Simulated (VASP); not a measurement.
Here is a VASP 6.6.1 calculation.

File INCAR:

```
SYSTEM = CaS2
PREC     = Accurate       ! precision mode
ENCUT    = 520            ! plane-wave cutoff, eV
EDIFF    = 1E-7           ! SCF threshold, eV
ISMEAR   = 1              ! smearing method
SIGMA    = 0.291          ! smearing width, eV
LREAL    = .FALSE.        ! projectors in reciprocal space
LASPH    = .TRUE.         ! aspherical terms in the spheres
NELM     = 60             ! most SCF steps
ALGO     = Fast           ! electronic algorithm
ISIF     = 2              ! what is computed and relaxed
LWAVE    = .FALSE.        ! write WAVECAR
LCHARG   = .FALSE.        ! write CHGCAR
GGA      = PE             ! functional
NBANDS   = 18             ! bands
```

KPOINTS

```
Automatic mesh
0
G
  11 11 11
  0 0 0
```

The input POSCAR:

```
CaS2
1.0
    3.3234440000      0.0000000000      0.0000000000
   -1.6617220000      2.8781890000      0.0000000000
    0.0000000000     -1.9187890000      6.4862190000
Ca S
1 2
Direct
    0.0000000000      0.0000000000      0.0000000000
    0.2497000000      0.4994000000      0.7491000000
    0.4190000000      0.8380000000      0.2570000000
```

Potentials or basis: VASP PAW PBE potentials, release 64 (Ca_sv, S).

The run is started by

```bash
$ cat potpaw_PBE.64/Ca_sv/POTCAR potpaw_PBE.64/S/POTCAR > POTCAR
$ mpirun -np 1 vasp_std > vasp.out
```

Task: What does it give for the pressure?

Result: 19.5 GPa.

Task: Estimate the band gap on the k mesh.

Result: None (metal or under the smearing width).

Task: Estimate the largest force.

Result: 2.991 eV/Å.

Forces in eV/Å, atoms in the order of the input:
```
Ca   0.000  0.000  0.272
S    0.000  0.000 -2.991
S    0.000  0.000  2.719
```

Caveat: so large a pressure means that the cell lies far from this level's equilibrium, or that cutoff or potentials fall short; forces of over 1 eV/Å show positions far from the minimum, so gaps and moduli don't describe the material at rest.

Cost: the PBE single point behind this (3 atoms in its input) took 4.6 min (wall time) on one MPI rank of Intel Xeon Platinum 8375C (Ice Lake). The host was shared with other jobs.
